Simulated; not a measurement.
This GeN structure is the end of a relaxation. The cell was found from a proposed guess, not taken from experiment.

Computed with DFT PBE, scalar-relativistic, plane waves, PAW. Cutoff 420 eV, Γ-centred mesh, Gaussian smearing, no spin polarisation.

```
CELL_PARAMETERS angstrom
3.09082 0.00000 0.00000
-1.54541 2.67673 0.00000
0.00000 0.00000 7.85902
ATOMIC_POSITIONS crystal
Ge 0.00000 0.00000 0.83822
Ge 0.00000 0.00000 0.16178
N 0.66667 0.33333 0.75621
N 0.33333 0.66667 0.24379
```

The zero of energy is the elements' standard structures at the same level (N₂ as a molecule); no fitted shifts are applied.

(1) Find its symmetry and describe it.

(2) How far does it lie from the elements in energy?

(3) Is it a metal?

Results:

(1) P-3m1 (No. 164). Conventional cell: a = 3.091 Å, c = 7.859 Å. Ge has 3 N at 1.90 Å and 1 Ge at 2.54 Å; N is surrounded by 3 Ge at 1.90 Å.

(2) +0.181 eV/atom. The separate elements lie lower, so it is unstable against them.

(3) No, the gap on the 12×12×4 mesh is 0.89 eV.

The last run used a 12×12×4 mesh (in the run's order of axes) for its 4-atom cell and Gaussian smearing of 0.02 eV. Weakly bound directions are ill-defined at this level, which has no dispersion term. Kohn–Sham gaps at this level usually fall short of measured ones. Symmetry constrained the relaxation, so the result can be a saddle point. Another cell of the same search, in Pnnm, lies 105 meV/atom lower, so this cell isn't the stable form at this level.

Run times: 4 of the runs behind this (PBE cell relaxation; inputs of 4 to 8 atoms) took 15 s to 2.1 min of wall time each, on one thread of AMD EPYC 7R43 (Zen 3). Launch command: `dft run input.yaml --threads 1 --pin off --max-ram 2560MiB --backend cpu --events-out ev --progress --plain --runs-dir out`. The hosts were shared, so the times are rough. The program was a development build.
